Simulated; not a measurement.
An input:

```yaml
crystal:
  lattice:
    - [14.0, 0.0, 0.0]
    - [0.0, 14.4, 0.0]
    - [0.0, 0.0, 14.8]
  atoms:
    - { symbol: Pt, position: [0.5, 0.5, 0.5], spin: 2.0 }
  symmetry: { detect: false, time_reversal: true }
hamiltonian:
  xc: r2scan
  pseudopotentials:
    kind: paw
    paw:
      Pt: "pseudopotentials/Pt.paw"
basis:
  ecutwfc: 500
  fft_grid_basis: typed
kpoints:
  mp_grid: { grid: [1, 1, 1], shift: [0, 0, 0] }
magnetization:
  spin_polarized: true
scf:
  occupations: { method: fermi_dirac, width: 0.01 }
```

Terminal output

```
Engine: dft, aarch64-unknown-linux-gnu
Pseudopotentials: kind: paw
Pseudopotential: Pt, paw, valence charge 18, recommended cutoff 500 eV (meta_gga) 
Functional definition: r2SCAN
  parameter k0 = 0.174
  parameter k1 = 0.065
  parameter a1 = 4.9479
  exchange = r2scan_x(k0 = k0, k1 = k1, a1 = a1)
  correlation = r2scan_c
Crystal: 1 atoms, lattice volume = 2983.680 Å³
Basis set: ecut = 500 eV, 75747 PW (Γ), exchange–correlation on 432×432×432 points (64 copies of the dense FFT grid, shifted against one another)
Bands: 14, of which v1, the nominal top of the filled ones, is band 9 counted from 1 (8 counted from 0)
Symmetry: 1 space group operations
k-points: 1
Non-local potential: Pt, projectors of the file, l = 0: 3, l = 1: 2, l = 2: 2, l = 3: 1
PAW form: soft (Blöchl's): semilocal exchange-correlation on the pseudo side does not see the compensation charge
PAW frozen core: Pt, regenerated for the run's functional (the file was generated under x = pbe(κ = 0.804, μ = 0.2195149727645171), c = pbe(β = 0.06672455060314922))
PAW one-centre angular grid: Pt, 590 points (default); XC on 160 Gauss nodes
Initial density: superposition of atomic densities (neutral atoms: chi_scale 0, normalization atom)
Starting moments: Σ|m| = 2 μB on 1 of 1 site
Initial wavefunctions: pseudopotential atomic-orbital guess
Functional: x = r2scan, c = r2scan; τ floored in thin density (d = 2e-4 eV/Å³)
iter 1 solved again at ethr=2.56e-4 eV; its pass at ethr=3.10e-3 eV (dr2=4.62e-2 eV) is discarded
SCF iter   1: F=—  HF=-12530.673589 eV  |F-HF|=—  |Δ(HF+E_count)|=         —  Δρ=8.67e-4 (↑2.70e-4 ↓8.67e-4)  dr2=4.46e-2  dr2_τ=7.80e-4  dr2_m=3.11e-3  M=2.000 μB ∫|m|=2.001 μB  β_m=1.00  ethr=2.56e-4  ⟨swp⟩=2.0  Hψ=247  notcnv=0
Mixer restart at iter 1: flushing history
spin=Collinear: Resta preconditioning applied to the charge; magnetization (m = ρ↑ − ρ↓) channel mixes plain (no charge-response kernel on spin).
SCF iter   2: F=—  HF=-12531.295695 eV  |F-HF|=—  |Δ(HF+E_count)|=         —  Δρ=7.57e-3 (↑2.04e-4 ↓7.57e-3)  dr2=5.31e-1  dr2_τ=2.91e-2  dr2_m=3.92e-1  M=2.000 μB ∫|m|=2.016 μB  β_m=1.00  ethr=2.48e-4  ⟨swp⟩=2.5  Hψ=51  notcnv=0
SCF iter   3: F=—  HF=-12531.094110 eV  |F-HF|=—  |Δ(HF+E_count)|=   2.02e-1  Δρ=9.46e-4 (↑9.46e-4 ↓5.45e-4)  dr2=2.75e-2  dr2_τ=2.66e-3  dr2_m=5.04e-3  M=2.000 μB ∫|m|=2.033 μB  β_m=1.00  ethr=2.78e-4  ⟨swp⟩=4.0  Hψ=76  notcnv=0
SCF iter   4: F=—  HF=-12531.093975 eV  |F-HF|=—  |Δ(HF+E_count)|=   1.35e-4  Δρ=4.05e-4 (↑4.05e-4 ↓3.50e-4)  dr2=7.68e-3  dr2_τ=1.07e-4  dr2_m=1.00e-4  M=2.000 μB ∫|m|=2.036 μB  β_m=1.00  ethr=1.53e-4  ⟨swp⟩=2.0  Hψ=66  notcnv=0  defer=1  κ⁻¹=1.0e0(r=1)
...
iteration 18: the SCF's residuals had fallen too slowly under its mixing. It goes on by minimising its free energy, and can end on another state than longer mixing would; under `scf.algorithm: density_mixing` no SCF does so, but by `scf.convergence.dm_fallback`
SCF iter  19: F=—  HF=-12531.092687 eV  |F-HF|=—  |Δ(HF+E_count)|=   9.88e-4  Δρ=5.52e-5 (↑5.52e-5 ↓4.21e-5)  dr2=1.38e-4  dr2_τ=1.14e-5  dr2_m=1.25e-5  M=2.000 μB ∫|m|=2.036 μB  ethr=1.13e-9  ⟨swp⟩=5.5  Hψ=239  notcnv=0
SCF iter  20: F=—  HF=-12531.099469 eV  |F-HF|=—  |Δ(HF+E_count)|=   6.78e-3  Δρ=1.77e-4 (↑1.77e-4 ↓1.14e-4)  dr2=3.10e-3  dr2_τ=1.08e-4  dr2_m=9.50e-5  M=2.000 μB ∫|m|=2.033 μB  ethr=1.13e-9  ⟨swp⟩=6.0  Hψ=202  notcnv=0
SCF iter  21: F=—  HF=-12531.106996 eV  |F-HF|=—  |Δ(HF+E_count)|=   7.53e-3  Δρ=9.97e-5 (↑9.97e-5 ↓6.07e-5)  dr2=1.75e-4  dr2_τ=3.63e-5  dr2_m=5.05e-5  M=2.000 μB ∫|m|=2.029 μB  ethr=1.13e-9  ⟨swp⟩=6.5  Hψ=221  notcnv=0
SCF iter  22: F=—  HF=-12531.107376 eV  |F-HF|=—  |Δ(HF+E_count)|=   3.80e-4  Δρ=1.94e-5 (↑1.94e-5 ↓1.78e-5)  dr2=5.81e-6  dr2_τ=1.14e-6  dr2_m=7.06e-6  M=2.000 μB ∫|m|=2.030 μB  ethr=1.13e-9  ⟨swp⟩=4.0  Hψ=176  notcnv=0
SCF iter  23: F=—  HF=-12531.107443 eV  |F-HF|=—  |Δ(HF+E_count)|=   6.73e-5  Δρ=7.05e-6 (↑7.05e-6 ↓5.87e-6)  dr2=1.26e-6  dr2_τ=1.37e-7  dr2_m=5.82e-7  M=2.000 μB ∫|m|=2.030 μB  ethr=1.13e-9  ⟨swp⟩=4.0  Hψ=147  notcnv=0
SCF iter  24: F=—  HF=-12531.107456 eV  |F-HF|=—  |Δ(HF+E_count)|=   1.25e-5  Δρ=4.04e-6 (↑4.04e-6 ↓1.71e-6)  dr2=4.73e-7  dr2_τ=5.36e-8  dr2_m=8.60e-8  M=2.000 μB ∫|m|=2.030 μB  ethr=1.13e-9  ⟨swp⟩=3.5  Hψ=141  notcnv=0
SCF iter  25: F=—  HF=-12531.107457 eV  |F-HF|=—  |Δ(HF+E_count)|=   7.97e-7  Δρ=1.04e-6 (↑8.55e-7 ↓1.04e-6)  dr2=5.68e-8  dr2_τ=5.10e-9  dr2_m=8.81e-9  M=2.000 μB ∫|m|=2.030 μB  ethr=5.56e-10  ⟨swp⟩=1.0  Hψ=82  notcnv=0
SCF iter  26: F=-12531.107457 eV  HF=-12531.107457 eV  |F-HF|=9.46e-11  |Δ(HF+E_count)|=   6.95e-8  Δρ=2.78e-7 (↑2.78e-7 ↓2.71e-7)  dr2=2.39e-9  dr2_τ=2.92e-10  dr2_m=1.22e-9  M=2.000 μB ∫|m|=2.030 μB  ethr=3.16e-10  ⟨swp⟩=1.0  Hψ=82  notcnv=0
SCF iter  27: F=-12531.107457 eV  HF=-12531.107457 eV  |F-HF|=6.37e-11  |Δ(HF+E_count)|=  1.46e-11  Δρ=2.80e-7 (↑2.80e-7 ↓2.72e-7)  dr2=2.44e-9  dr2_τ=2.98e-10  dr2_m=1.23e-9  M=2.000 μB ∫|m|=2.030 μB  ethr=1.33e-11  ⟨swp⟩=1.0  Hψ=98  notcnv=0
SCF 1 converged in 27 iterations: F = -12531.107457 eV  dr2 = 2.44e-9
Step cancelled. What follows is not a result of the run: it is the report of the last solve that finished, which converged after 27 SCF iterations.
Stability not told: the lowest value that the SCF's own minimisation read on its close, 6.5e-2 (residual 1.5e-3), is positive but too near zero to vouch for directions that it does not look along: no lower mode is shown, and none is ruled out
Magnetization: 2.0000 μB (10.0000 up, 8.0000 down)
Absolute magnetization: 2.0331 μB (∫|ρ↑−ρ↓|, with the PAW one-centre terms)
Spin contamination: 0.0033 ħ² per cell (⟨S²⟩ above its minimum at these occupations)
Per-site moments (μB) at R_I (Å): [(1.9999962397481426, 5.775)]
Free energy (F): -12531.107457 eV
Harris-Foulkes:  -12531.107457 eV  (|F-HF|=6.37e-11)
Internal energy: -12531.107457 eV  (E = F + TS)
E sigma→0 (E₀):  -12531.107457 eV
Fermi energy:    -5.065727 eV
--- Per-component energies (eV) ---
  E_band       = -617.543097
  E_kinetic    = 637.226069
  E_local      = -5525.519285  (includes V_loc(G=0)·N_el)
  E_nonlocal   = 207.177229
  E_hartree    = 2337.324496
  E_xc         = -245.328233
  E_vxc        = -333.055955  (∫ρ·V_xc dr)
  E_paw        = -9482.367873  (= ΣΔE_a)
  E_vpaw       = -301.460197  (= ΣTr[D̂ρ^β])
  E_aug_tail   = 0.000153  (compensation charges beyond the density's cutoff)
  E_vtau       = 23.440593  (kinetic-family band-sum trace: ∫τ·v_τ [+ j·A + Jᵃ·Aᵃ] dr)
  E_ewald      = -459.388518
  E_core_change = -0.231494  (= ΣΔE_core)
  E_smearing   = -0.000000  (= −TS)
  E_closure    = 0.000000  (closes the sum)
  Σ components = -12531.107457   (vs F -12531.107457, Δ=0.00e0)
--- Band table (eV) ---
  k-point 0 ↑: bands = ["-104.2630", "-58.4630", "-58.4622", "-57.1421", "-8.2128", "-7.1355", "-7.0196", "-6.4672", "-6.4672", "-5.6916", "-0.7754", "-0.7744", "-0.3294", "0.1306"]
  k-point 0 ↓: bands = ["-103.5284", "-57.2394", "-57.2393", "-56.7710", "-6.4397", "-5.7918", "-5.7912", "-5.4180", "-4.7135", "-4.5851", "-0.0156", "0.1089", "0.1170", "0.1395"]
End of that report.
Error: SIGTERM received: cancelled by the caller after 0 completed passes of a stability check
```

The calculation hadn't finished when its time ran out.

Timing: the run behind this was stopped at its time limit after 11 min of wall time on 4 threads of Arm Neoverse V2, with a peak memory of 5.6 GiB. Launch command: `dft run input.yaml --threads 4 --pin off --max-ram 10240MiB --backend cpu --events-out ev --progress --plain --runs-dir out`. The host was shared, and the program was a development build.
